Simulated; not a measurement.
Computed with DFT PBE, scalar-relativistic, plane waves, PAW. Cutoff 420 eV, Γ-centred meshes of about 0.25 Å⁻¹ or finer for metals and 0.3 Å⁻¹ for insulators (2π included), Gaussian smearing. No spin polarisation.

Structures of Mg3SnO4, relaxed with PBE:

A.

```cif
data_structure
_symmetry_space_group_name_H-M 'P3m1'
_symmetry_Int_Tables_number 156
_cell_length_a 3.4768
_cell_length_b 3.4768
_cell_length_c 11.3013
_cell_angle_alpha 90.000
_cell_angle_beta 90.000
_cell_angle_gamma 120.000
_cell_volume 118.31
loop_
_atom_site_label
_atom_site_type_symbol
_atom_site_symmetry_multiplicity
_atom_site_Wyckoff_symbol
_atom_site_fract_x
_atom_site_fract_y
_atom_site_fract_z
_atom_site_occupancy
Mg1 Mg 1 c 0.66667 0.33333 0.31944 1
Mg2 Mg 1 c 0.66667 0.33333 0.69489 1
Mg3 Mg 1 a 0.00000 0.00000 0.50815 1
Sn1 Sn 1 a 0.00000 0.00000 0.05435 1
O1 O 1 c 0.66667 0.33333 0.13276 1
O2 O 1 c 0.66667 0.33333 0.51000 1
O3 O 1 a 0.00000 0.00000 0.31983 1
O4 O 1 a 0.00000 0.00000 0.70237 1
```

B.

```cif
data_structure
_symmetry_space_group_name_H-M 'P-4m2'
_symmetry_Int_Tables_number 115
_cell_length_a 3.3606
_cell_length_b 3.3606
_cell_length_c 9.8886
_cell_angle_alpha 90.000
_cell_angle_beta 90.000
_cell_angle_gamma 90.000
_cell_volume 111.67
loop_
_atom_site_label
_atom_site_type_symbol
_atom_site_symmetry_multiplicity
_atom_site_Wyckoff_symbol
_atom_site_fract_x
_atom_site_fract_y
_atom_site_fract_z
_atom_site_occupancy
Mg1 Mg 2 e 0.00000 0.00000 0.72245 1
Mg2 Mg 1 c 0.50000 0.50000 0.50000 1
Sn1 Sn 1 b 0.50000 0.50000 0.00000 1
O1 O 2 g 0.00000 0.50000 0.38886 1
O2 O 2 g 0.50000 0.00000 0.16568 1
```

C.

```cif
data_structure
_symmetry_space_group_name_H-M 'P4/nmm:1'
_symmetry_Int_Tables_number 129
_cell_length_a 3.1045
_cell_length_b 3.1045
_cell_length_c 19.2661
_cell_angle_alpha 90.000
_cell_angle_beta 90.000
_cell_angle_gamma 90.000
_cell_volume 185.68
loop_
_atom_site_label
_atom_site_type_symbol
_atom_site_symmetry_multiplicity
_atom_site_Wyckoff_symbol
_atom_site_fract_x
_atom_site_fract_y
_atom_site_fract_z
_atom_site_occupancy
Mg1 Mg 2 c 0.50000 0.00000 0.16261 1
Mg2 Mg 2 c 0.50000 0.00000 0.73037 1
Mg3 Mg 2 c 0.50000 0.00000 0.94596 1
Sn1 Sn 2 c 0.50000 0.00000 0.40950 1
O1 O 2 c 0.50000 0.00000 0.05417 1
O2 O 2 c 0.50000 0.00000 0.27222 1
O3 O 2 c 0.50000 0.00000 0.62632 1
O4 O 2 c 0.50000 0.00000 0.83790 1
```

With PBE the energies per atom relative to A are: B +58 meV, C −59 meV.

Question: Does r2SCAN, as single points on these cells at 500 eV, keep the order?

Answer: The order stays C < A < B.

```json
{"cell": "A", "group": "P3m1", "coarse PBE screen (meV/atom, to 10)": "0", "PBE, fine mesh (meV/atom)": "0", "r2SCAN at the PBE cell (meV/atom)": "0", "r2SCAN pressure (GPa)": "-3.6", "gap PBE (eV)": "1.50", "gap r2SCAN (eV)": "1.84"}
{"cell": "B", "group": "P-4m2", "coarse PBE screen (meV/atom, to 10)": "40", "PBE, fine mesh (meV/atom)": "58", "r2SCAN at the PBE cell (meV/atom)": "91", "r2SCAN pressure (GPa)": "-3.5", "gap PBE (eV)": "0.40", "gap r2SCAN (eV)": "0.44"}
{"cell": "C", "group": "P4/nmm", "coarse PBE screen (meV/atom, to 10)": "-70", "PBE, fine mesh (meV/atom)": "-59", "r2SCAN at the PBE cell (meV/atom)": "-88", "r2SCAN pressure (GPa)": "-4.8", "gap PBE (eV)": "1.15", "gap r2SCAN (eV)": "1.53"}
```

Energies count from A, gaps are read on the mesh, and pressure is positive in compression.

Weakly bound directions are ill-defined at this level, which has no dispersion term (P3m1, P4/nmm), and this can change margins and order among such cells. Kohn–Sham gaps at this level usually fall short of measured ones. C has imaginary phonons (to 86i cm⁻¹), so it is a saddle point at this level. A kick in its own cell came back all the same. With atoms moved at random, A ended within 5 meV/atom of its own energy, in a cell of lower symmetry. Other cells relaxed within their symmetry can be saddle points.

Wall time of the runs, where recorded: r2SCAN single point (3 runs, 8 to 16 atoms), 28 to 39 s each on one thread; PBE cell relaxation (3 runs, 8 to 16 atoms), 38 s to 2.5 min each on one thread; PBE phonon run, 26 min on 3 threads. They ran on Intel Xeon Gold 6455B (Sapphire Rapids). Launch command of the longest: `dft run input.yaml --threads 3 --pin off --max-ram 7680MiB --backend cpu --events-out ev --progress --plain --runs-dir out`. This isn't a like-for-like benchmark. The hosts were shared, so the times are rough. The program was a development build.
